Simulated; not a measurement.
# A plane-wave run on EuCl2

The input, for the program (plane waves, PAW):

```yaml
crystal:
  lattice:
    - [0.0, 3.38594835, 3.38594835]
    - [3.38594835, 0.0, 3.38594835]
    - [3.38594835, 3.38594835, 0.0]
  atoms:
    - { symbol: Eu, position: [0.0, 0.0, 0.0], spin: 7.0 }
    - { symbol: Cl, position: [0.25, 0.25, 0.25] }
    - { symbol: Cl, position: [0.75, 0.75, 0.75] }
kpoints:
  mp_grid: { grid: [6, 6, 6], shift: [0, 0, 0] }
  band_path:
    path:
      - [0.0, 0.0, 0.0]
      - [0.5, 0.0, 0.5]
      - [0.625, 0.25, 0.625]
      - [0.375, 0.375, 0.75]
      - [0.0, 0.0, 0.0]
      - [0.5, 0.5, 0.5]
      - [0.5, 0.25, 0.75]
      - [0.5, 0.0, 0.5]
    npoints: 8
magnetization:
  spin_polarized: true
scf:
  occupations: { method: fermi_dirac, width: 0.0623 }
  lower_state_search: "off"
  max_iter: 200
hamiltonian:
  pseudopotentials: { kind: paw }
  xc: r2scan
  hubbard:
    projectors: all-electron-ortho-atomic
    sites: [{ species: Eu, l: f, u_eff: 5.74 }]
basis:
  ecutwfc: 500
  fft_grid_basis: typed
output:
  forces: true
  stress: true
  eigenvalues: true
  bader: true
  populations: true
  elf: true
  write_potential: true
  volumetric_format: npy
  dos:
    e_range: [-12, 8]
    de: 0.05
    projected: { site_lists: { Cl: [Cl], Eu: [Eu] } }
checkpoint:
  read: saved_state
```

The run starts from an earlier solution of this cell. Magnetic state (reached from a saved solution, and it need not be the lowest): Eu1 up.

Output (shortened):

```
Eu: projections on atomic orbitals take those of the free atom [Kr 4d10] 4f7 5s2 5p6 5d0 6s2, of charge +0.00 (hamiltonian.pseudopotentials.projection_atoms); the dataset's partial waves leave at most 1.0e-3 of an orbital's norm unspanned inside its sphere
Cl: projections on atomic orbitals take those of the free atom [Ne] 3s2 3p5, of charge +0.00 (hamiltonian.pseudopotentials.projection_atoms); the dataset's partial waves leave at most 2.1e-7 of an orbital's norm unspanned inside its sphere
Pseudopotentials: kind: paw
Pseudopotential: Eu, paw, valence charge 17, recommended cutoff 500 eV (meta_gga), Eu.paw
Pseudopotential: Cl, paw, valence charge 7, recommended cutoff 500 eV (meta_gga), Cl.paw
Functional definition: r2SCAN
  exchange = r2scan_x(k0 = k0, k1 = k1, a1 = a1)
  correlation = r2scan_c
Crystal: 3 atoms, lattice volume = 77.637 Å³
Basis set: ecut = 500 eV, 1989 PW (Γ), exchange–correlation on 144×144×144 points (64 copies of the dense FFT grid, shifted against one another)
Bands: 23, of which v1, the nominal top of the filled ones, is band 16 counted from 1 (15 counted from 0)
Symmetry: 48 space group operations
Space group: Fm-3m (ITA 225), of the structure as read, at distance tolerance 4.3e-5 Å
Magnetic group: BNS 225.116 (UNI 1618), of the structure as read, at distance tolerance 4.3e-5 Å
k-points: 16 of 216
Initial density: read from a saved state, or passed on in memory by an earlier SCF of this step, an earlier step, the calling program or the single point that the run made first
Starting moments: Σ|m| = 7 μB on 1 of 3 sites; this step starts from the density that it was given
Functional: x = r2scan, c = r2scan; τ floored in thin density (d = 2e-4 eV/Å³)
Magnetization: 7.0000 μB (19.0000 up, 12.0000 down)
Absolute magnetization: 7.1151 μB (∫|ρ↑−ρ↓|, with the PAW one-centre terms)
Spin contamination: 0.0104 ħ² per cell (⟨S²⟩ above its minimum at these occupations)
Per-site moments (μB) at R_I (Å): [(6.9009, 1.2096), (-0.0218, 1.2096), (-0.0218, 1.2096)]
Free energy (F): -10955.3391 eV
Harris-Foulkes:  -10955.3391 eV  (|F-HF|=1.19e-7)
Internal energy: -10955.3391 eV  (E = F + TS)
E sigma→0 (E₀):  -10955.3391 eV
Fermi energy:    8.4034 eV
--- Per-component energies (eV) ---
  E_band       = -83.0241
  E_kinetic    = 673.6166
  E_local      = -2685.7874  (includes V_loc(G=0)·N_el)
  E_nonlocal   = 540.5455
  E_hartree    = 1048.5433
  E_xc         = -379.7675
  E_vxc        = -495.2025  (∫ρ·V_xc dr)
  E_hubbard    = 0.0718  (on-site DFT+U / exact-exchange correction)
  E_vhub       = -19.9688  (the Hubbard potential's part of the band-sum identity)
  E_paw        = -7746.7193  (= ΣΔE_a)
  E_vpaw       = -220.1856  (= ΣTr[D̂ρ^β])
  E_aug_tail   = 0.0000  (compensation charges beyond the density's cutoff)
  E_vtau       = 26.8676  (kinetic-family band-sum trace: ∫τ·v_τ [+ j·A + Jᵃ·Aᵃ] dr)
  E_ewald      = -2405.8502
  E_core_change = 0.0079  (= ΣΔE_core)
  E_smearing   =  0.0000  (= −TS)
--- Stress (GPa, compression-positive) ---
        4.1016       0.0000       0.0000
        0.0000       4.1016       0.0000
        0.0000       0.0000       4.1016
  P = ⅓ Tr σ = 4.1016 GPa (41.016 kbar)
--- Bader charges: 3 sites ---
  site symbol  charge [e]  shift [e]    m [muB]
     0     Eu      1.5920     0.0000     6.9812
     1     Cl     -0.7960     0.0000     0.0094
     2     Cl     -0.7960     0.0000     0.0094
```

Origin: a known structure type with other elements, at an estimated volume, so it need not be a known compound.

The run behind this (3 atoms in its input) needed 31 s of wall time on one thread (processor not recorded). The program was a development build.
